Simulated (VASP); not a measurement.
The system is La2SbO2.

```
CELL_PARAMETERS angstrom
-2.03370 2.03370 6.85250
2.03370 -2.03370 6.85250
2.03370 2.03370 -6.85250
ATOMIC_POSITIONS crystal
La 0.33444 0.33444 0.00000
La 0.66556 0.66556 0.00000
Sb 0.00000 0.00000 0.00000
O 0.75000 0.25000 0.50000
O 0.25000 0.75000 0.50000
```

The cell was built by a generator and needn't be a form met in nature.

```yaml
Program: VASP 6.6.1
Task: relaxation of cell and atoms
Functional: AM05
Potentials_or_basis: VASP PAW PBE potentials, release 64 (La, Sb, O)
Cutoff: 600 eV
k_mesh: 10 × 10 × 10
Occupations: gaussian, width 0.03 eV
Spin: no spin polarisation
```

At the start: pressure 0.1 GPa; volume 22.67 Å³/atom.

Q: How do energy, volume and symmetry change on relaxing?

A: Over 12 steps the energy falls by 8.5 meV/atom and the volume is 22.34 Å³/atom (-1.5 %); space group I4/mmm (No. 139, to 0.05 Å).

Step by step:
```csv
step,energy change (eV),largest force (eV/Å),pressure (GPa),volume (Å³)
1,0.0000,0.6528,0.15,113.37
2,-0.0284,0.0279,-1.22,113.71
3,-0.0288,0.0576,-1.41,113.75
4,-0.0416,0.0483,0.23,111.11
5,-0.0420,0.0483,-0.01,111.47
6,-0.0422,0.0058,0.06,111.53
7,-0.0422,0.0234,0.10,111.57
8,-0.0422,0.0136,-0.07,111.82
9,-0.0422,0.0182,0.02,111.69
10,-0.0422,0.0147,0.00,111.73
11,-0.0422,0.0155,-0.01,111.74
12,-0.0423,0.0050,-0.03,111.72
```

Final structure:
```cif
data_structure
_symmetry_space_group_name_H-M 'P 1'
_symmetry_Int_Tables_number 1
_cell_length_a 7.5030
_cell_length_b 7.5030
_cell_length_c 7.5030
_cell_angle_alpha 148.999
_cell_angle_beta 148.999
_cell_angle_gamma 44.412
_cell_volume 111.72
loop_
_atom_site_label
_atom_site_type_symbol
_atom_site_fract_x
_atom_site_fract_y
_atom_site_fract_z
_atom_site_occupancy
La1 La 0.33779 0.33779 0.00000 1
La2 La 0.66221 0.66221 0.00000 1
Sb1 Sb 0.00000 0.00000 0.00000 1
O1 O 0.75000 0.25000 0.50000 1
O2 O 0.25000 0.75000 0.50000 1
```

Caveat: the PAW data sets were made with another functional, which shifts forces and pressure a little; an odd number of electrons without spin polarisation forces a metal; a magnetic or distorted state may lie lower.

Timing: the AM05 cell relaxation behind this (5 atoms in its input) took 43 min of wall time on one MPI rank of Intel Xeon 6975P-C (Granite Rapids). Launch command: `mpirun -np 1 vasp_std > vasp.out`. The host was shared, so the time is rough.
